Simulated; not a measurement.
input.yaml

```yaml
crystal:
  lattice:
    - [0.0, 2.6468511385, 2.6468511385]
    - [2.6468511385, 0.0, 2.6468511385]
    - [2.6468511385, 2.6468511385, 0.0]
  atoms:
    - { symbol: Na, position: [0.0, 0.0, 0.0] }
hamiltonian:
  xc: pbe
  pseudopotentials:
    kind: paw_fr
    paw:
      Na: "pseudopotentials/Na.paw"
basis:
  ecutwfc: 420
  fft_grid_basis: typed
kpoints:
  mp_grid: { grid: [10, 10, 10], shift: [0, 0, 0] }
magnetization:
  noncollinear: true
  spin_orbit: true
scf:
  occupations: { method: fermi_dirac, width: 0.1 }
```

and its output:

```
Engine: dft, x86_64-unknown-linux-gnu
Pseudopotentials: kind: paw_fr
Pseudopotential: Na, paw_fr, valence charge 9, recommended cutoff 420 eV (normal) 
Functional definition: PBE
  parameter kappa = 0.804
  parameter beta = 0.06672455060314922
  exchange = pbe_x(kappa = kappa, mu = beta*pi^2/3)
  correlation = pbe_c(beta = beta)
non-collinear run that drives no moment, with spin-orbit: no starting moment large enough to seed its density (crystal.atoms[].spin), no starting occupations that ask for one, no magnetisation constraint and no magnetic field, so the semilocal B_xc is pinned to zero
Crystal: 1 atoms, lattice volume = 37.087 Å³
Basis set: ecut = 420 eV, 725 PW (Γ)
Bands: 18, of which v1, the nominal top of the filled ones, is band 9 counted from 1 (8 counted from 0)
Symmetry: 48 space group operations + 48 with time reversal
Magnetic group: BNS 225.117 (UNI 1619), of the structure as read, at distance tolerance 3.3e-5 Å
k-points: 47 of 1000
Projection manifold: j_resolved (fully-relativistic pseudo-atomic orbitals)
Non-local potential: Na, projectors of the file, l = 0: 3, l = 1: 4, l = 2: 2
PAW form: soft (Blöchl's): semilocal exchange-correlation on the pseudo side does not see the compensation charge
PAW one-centre angular grid: Na, 110 points (default); XC on 185 of its mesh's 2595 points in the sphere
Initial density: superposition of atomic densities (chi_scale 0.1, normalization cell)
Initial wavefunctions: pseudopotential atomic-orbital guess
Functional: x = pbe(κ = 0.804, μ = 0.2195149727645171), c = pbe(β = 0.06672455060314922)
SCF iter   1: F=—  HF=-1486.450148 eV  |F-HF|=—  |Δ(HF+E_count)|=         —  Δρ=4.06e-3  dr2=1.15e-2  dr2_m=0.00e0 (ungated)  ethr=3.10e-3  |M|=0.00e0 ∫|m|=0.00e0 μB  |m|>n=0.0e0 m-floor=0.0e0 τ_xc=0.0e0  β_m=0.30  ⟨swp⟩=5.4  Hψ=1967  notcnv=0  defer=2
SCF iter   2: F=—  HF=-1486.448395 eV  |F-HF|=—  |Δ(HF+E_count)|=   1.75e-3  Δρ=2.55e-3  dr2=4.90e-3  dr2_m=0.00e0 (ungated)  ethr=1.28e-4  |M|=0.00e0 ∫|m|=0.00e0 μB  |m|>n=0.0e0 m-floor=0.0e0 τ_xc=0.0e0  β_m=0.57  ⟨swp⟩=1.2  Hψ=622  notcnv=0  defer=24
SCF iter   3: F=—  HF=-1486.447996 eV  |F-HF|=—  |Δ(HF+E_count)|=   3.99e-4  Δρ=3.48e-4  dr2=5.54e-5  dr2_m=0.00e0 (ungated)  ethr=5.44e-5  |M|=0.00e0 ∫|m|=0.00e0 μB  |m|>n=0.0e0 m-floor=0.0e0 τ_xc=0.0e0  β_m=0.64  ⟨swp⟩=2.2  Hψ=523  notcnv=0  defer=24
SCF iter   4: F=—  HF=-1486.448001 eV  |F-HF|=—  |Δ(HF+E_count)|=   5.16e-6  Δρ=4.38e-5  dr2=1.56e-7  dr2_m=0.00e0 (ungated)  ethr=6.15e-7  |M|=0.00e0 ∫|m|=0.00e0 μB  |m|>n=0.0e0 m-floor=0.0e0 τ_xc=0.0e0  β_m=0.82  ⟨swp⟩=2.0  Hψ=567  notcnv=0  defer=24
SCF iter   5: F=-1486.448001 eV  HF=-1486.448001 eV  |F-HF|=5.43e-9  |Δ(HF+E_count)|=   6.13e-8  Δρ=7.46e-6  dr2=9.34e-9  dr2_m=0.00e0 (ungated)  ethr=1.11e-9  |M|=0.00e0 ∫|m|=0.00e0 μB  |m|>n=0.0e0 m-floor=0.0e0 τ_xc=0.0e0  ⟨swp⟩=2.1  Hψ=816  notcnv=0
SCF 1 converged in 5 iterations: F = -1486.448001 eV  dr2 = 9.34e-9
SCF converged after 5 iterations
Magnetization: |M| = 0.0000 μB,  M = (+0.0000, +0.0000, +0.0000) μB
Absolute magnetization: 0.0000 μB (∫|m|)
  site 0: m = (+0.0000, +0.0000, +0.0000) μB, |m| = 0.0000 μB  (R = 1.54 Å)
Free energy (F): -1486.448001 eV
Harris-Foulkes:  -1486.448001 eV  (|F-HF|=5.43e-9)
Internal energy: -1486.432223 eV  (E = F + TS)
E sigma→0 (E₀):  -1486.440112 eV
Entropy (-TS):   -0.015778 eV (-15.778 meV/atom)
Fermi energy:    1.687142 eV
--- Per-component energies (eV) ---
  E_band       = -241.097355
  E_kinetic    = 120.169852
  E_local      = -1442.977547  (includes V_loc(G=0)·N_el)
  E_nonlocal   = 115.095753
  E_hartree    = 527.899425
  E_xc         = -38.351341
  E_vxc        = -49.276201  (∫ρ·V_xc dr)
  E_paw        = -263.172734  (= ΣΔE_a)
  E_vpaw       = -39.905496  (= ΣTr[D̂ρ^β])
  E_aug_tail   = -0.000029  (compensation charges beyond the density's cutoff)
  E_ewald      = -505.095601
  E_smearing   = -0.015778  (= −TS)
  E_closure    = 0.000000  (closes the sum)
  Σ components = -1486.448001   (vs F -1486.448001, Δ=0.00e0)
```

Run time: the run behind this took 4 s of wall time on one thread (processor not recorded). The program was a development build.
